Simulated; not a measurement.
# YbNi2B2C (I4/mmm): equation of state

The task here is to estimate one member of a computed series from the others.

Program: an electronic-structure code. Level of theory: DFT r²SCAN, scalar-relativistic, plane waves, PAW. These are calculated values, not measurements.

### The starting structure

It takes space group I4/mmm (No. 139, tetragonal). Conventional cell: a = 3.497 Å, b = 3.497 Å, c = 10.346 Å, α = 90.00°, β = 90.00°, γ = 90.00°. Yb (site symmetry 4/mmm) has 4 C at 2.47 Å as nearest neighbours. Ni (site symmetry -4m2) has 4 B at 2.07 Å as nearest neighbours. B (site symmetry 4mm) is surrounded by 1 C at 1.48 Å and 4 Ni at 2.07 Å. C (site symmetry 4/mmm) has 2 B at 1.48 Å as nearest neighbours.

As a file:

```cif
data_structure
_symmetry_space_group_name_H-M 'P 1'
_symmetry_Int_Tables_number 1
_cell_length_a 5.7336
_cell_length_b 5.7336
_cell_length_c 5.7336
_cell_angle_alpha 144.489
_cell_angle_beta 144.489
_cell_angle_gamma 51.097
_cell_volume 63.26
loop_
_atom_site_label
_atom_site_type_symbol
_atom_site_fract_x
_atom_site_fract_y
_atom_site_fract_z
_atom_site_occupancy
Yb1 Yb 0.50000 0.50000 0.00000 1
Ni1 Ni 0.75000 0.25000 0.50000 1
Ni2 Ni 0.25000 0.75000 0.50000 1
B1 B 0.14313 0.14313 0.00000 1
B2 B 0.85687 0.85687 0.00000 1
C1 C 0.00000 0.00000 0.00000 1
```

An earlier run at r²SCAN left this cell at 10.544 Å³/atom and 0.00 GPa (16×16×16 mesh).

Volume factors to run: 0.980, 1.020, 0.960, 1.040.

The first run:

Contents of input.yaml:

```yaml
crystal:
  lattice:
    - [-1.7367820576, 1.7367820576, 5.138258196]
    - [1.7367820576, -1.7367820576, 5.138258196]
    - [1.7367820576, 1.7367820576, -5.138258196]
  atoms:
    - { symbol: Yb, position: [0.5, 0.5, 0.0] }
    - { symbol: Ni, position: [0.75, 0.25, 0.5] }
    - { symbol: Ni, position: [0.25, 0.75, 0.5] }
    - { symbol: B, position: [0.1431344288, 0.1431344288, 0.0] }
    - { symbol: B, position: [0.8568655712, 0.8568655712, 0.0] }
    - { symbol: C, position: [0.0, 0.0, 0.0] }
basis:
  ecutwfc: 500
  ecutrho_ratio: 4
kpoints:
  mp_grid: { grid: [16, 16, 16] }
hamiltonian:
  xc: r2scan
scf:
  occupations: { method: gaussian, width: 0.05 }
output:
  forces: true
  stress: true
  eigenvalues: true
relax:
  f_tol: 0.01
  max_steps: 40
  cell: { stress_tol: 0.1, fix: [volume] }
```

On the command line:

```console
$ dft run input.yaml --threads 8 --pin off --max-ram 22528MiB --backend cpu --events-out ev --progress --plain --runs-dir out
```

Steps of the session up to this table: Scaling the volume by 0.980; At 1.020 of the relaxed volume; At 0.960 of the relaxed volume; Volume × 1.040.

One of the session's tables, all rows but one given; the rest of the session is left out.

It belongs to the step «Energy and pressure against volume». 

| volume (Å³/atom) | energy (meV/atom) | pressure (GPa) |
| --- | --- | --- |
| 10.122 | 10.44 | 8.23 |
| 10.333 | 2.52 | 3.89 |
| 10.544 | 0.00 | 0.00 |
| 10.754 | ? | ? |
| 10.965 | 9.01 | -6.61 |

**Question.** Estimate the row for volume (Å³/atom) = 10.754.

Worked estimate for «energy (meV/atom)». A straight line through the neighbours (10.544, 0.00) and (10.965, 9.01) gives 0.00 + (9.01 − 0.00) × (10.754 − 10.544) / (10.965 − 10.544) = 4.49; a parabola fitted to 3 rows on both sides gives 2.16.

**Answer.** energy (meV/atom): 2.33; pressure (GPa): -3.49. In «energy (meV/atom)» the line misses by +2.16 and the parabola by -0.17.

Wall times with 6 atoms in the input, where recorded: r2SCAN fixed-volume relaxation (4 runs), 74 to 91 s each; r2SCAN single point, 83 s. They ran on 8 threads of Arm Neoverse V1. Each time covers all that its run computed. The hosts were shared, and the program was a development build.
